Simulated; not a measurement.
The system is RuN.

```
CELL_PARAMETERS angstrom
0.00000 2.44744 2.44744
2.44744 0.00000 2.44744
2.44744 2.44744 0.00000
ATOMIC_POSITIONS crystal
Ru 0.00000 0.00000 0.00000
N 0.25000 0.25000 0.25000
```

The cell comes from a database or a generator and needn't be the stable form of this composition.

- Program: an electronic-structure code
- Task: single point
- Functional: PBE
- Potentials or basis: built-in PAW
- Cutoff: 420 eV (not typed: the program's choice for these potentials)
- k mesh: 9 × 9 × 9
- Occupations: fermi-dirac, width 0.05 eV
- Spin: no spin polarisation

On this cell: pressure -34.5 GPa; largest force zero by symmetry; band gap on the k mesh none (metal or under the smearing width).

The same run follows on a disturbed copy (atoms moved at random, drawn with an rms of 0.05 Å):

```
Ru N
1.0
     0.00000    2.44744    2.44744
     2.44744    0.00000    2.44744
     2.44744    2.44744    0.00000
Ru N
1 1
Direct
  0.00304 0.99962 0.00180
  0.24099 0.24018 0.26969
```

Q: What changes?

A: The energy (extrapolated to zero smearing) moves by +4.9 meV/atom; pressure -34.3 GPa; largest force 0.331 eV/Å; band gap on the k mesh none (metal or under the smearing width).

Forces in eV/Å, atoms in the order of the input:
```
Ru   0.125  0.092 -0.292
N   -0.125 -0.092  0.292
```

Stress tensor (GPa, compression positive):
```
-34.32  -0.28  -0.01
 -0.28 -34.34   0.06
 -0.01   0.06 -34.12
```

Caveats: the pressure on the cell as given is tens of GPa (some runs); the cell as given lies far from equilibrium (some runs).

Time and hardware: of two timed runs behind this (PBE single point; inputs of 2 atoms), the shorter needed 0.98 s of wall time and the longer 11 s, on one thread of Intel Xeon at 2.3 GHz. Launch command: `dft run input.yaml --threads 1 --pin off --max-ram 3584MiB --backend cpu --events-out ev --progress --plain --runs-dir out`. The hosts were shared, so the times are rough. The program was a development build.
